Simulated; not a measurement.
These are results of DFT PBE, scalar-relativistic, plane waves, PAW, not measurements. Settings: cutoff 420 eV, Γ-centred meshes spaced at most about 0.3 Å⁻¹, and about 0.25 Å⁻¹ or finer for metals (2π included), Gaussian smearing. Spin is collinear in cells that carry moments; the others ran without spin or lost their moments.

Energies over the elements count from the elements' standard structures at the same level (O₂ as a molecule), with no fitted energy shifts.

Temperature and zero-point effects are left out. The comparison covers the computed candidates alone. Kohn–Sham gaps at this level usually fall short of measured ones. The reference form of Se is held partly by dispersion forces, which this level lacks.

A search for MgBe2SeO2 gave 6 distinct relaxed structures. Coordination counts O or Se atoms around Be and Mg (for each partner element, those within 1.25 times its shortest distance or 1.15 times the sum of covalent radii, where it is the nearest in units of that sum or under 1.3; a plus sign parts groups by distance over the sum of covalent radii; the shortest distance is added where it exceeds 1.18 times the sum of covalent radii; a slash parts the counts of unlike sites). Cells relaxed within their symmetry can be saddle points.

Question: What is the best candidate for MgBe2SeO2?

Answer: The one with space group I4/mmm (No. 139), reached from: TbNi2B2C type (I4/mmm). It has a = 3.435 Å, c = 11.955 Å, 11.8 Å³/atom, a gap of 2.86 eV on the mesh. Around Mg lie 4 Se at 2.43 Å and 2 O at 2.54 Å; Be is surrounded by 4 O at 1.77 Å; Se has 4 Mg at 2.43 Å; O has 4 Be at 1.77 Å and 1 Mg at 2.54 Å. Its energy over the elements is −1.732 eV/atom. Whether it is stable depends on the other phases of the system, which aren't compared here. An observed structure of this formula, if there is one, may be missing.

Space group I4/mmm (No. 139). a = 3.435 Å, b = 3.435 Å, c = 11.955 Å, α = 90.00°, β = 90.00°, γ = 90.00°
| atom | site | symmetry | x | y | z |
| --- | --- | --- | --- | --- | --- |
| Mg | 2a | 4/mmm | 0.0000 | 0.0000 | 0.0000 |
| Be | 4d | -4m2 | 0.0000 | 0.5000 | 0.2500 |
| Se | 2b | 4/mmm | 0.5000 | 0.5000 | 0.0000 |
| O | 4e | 4mm | 0.0000 | 0.0000 | 0.2127 |

Question: How much higher is the P-6m2 structure with 13.1 Å³/atom and coordination Mg 2+6, Be 5/6 from 2.6 Å (reached from: random cell)?

Answer: 1.57 eV/atom. It has no gap on its mesh.

Question: How much higher is the P6/mmm structure with 11.6 Å³/atom and coordination Mg 2+6, Be 3 (reached from: random cell)?

Answer: 1.56 eV/atom. It has no gap on its mesh. It has parallel moments up to 0.4 μB.
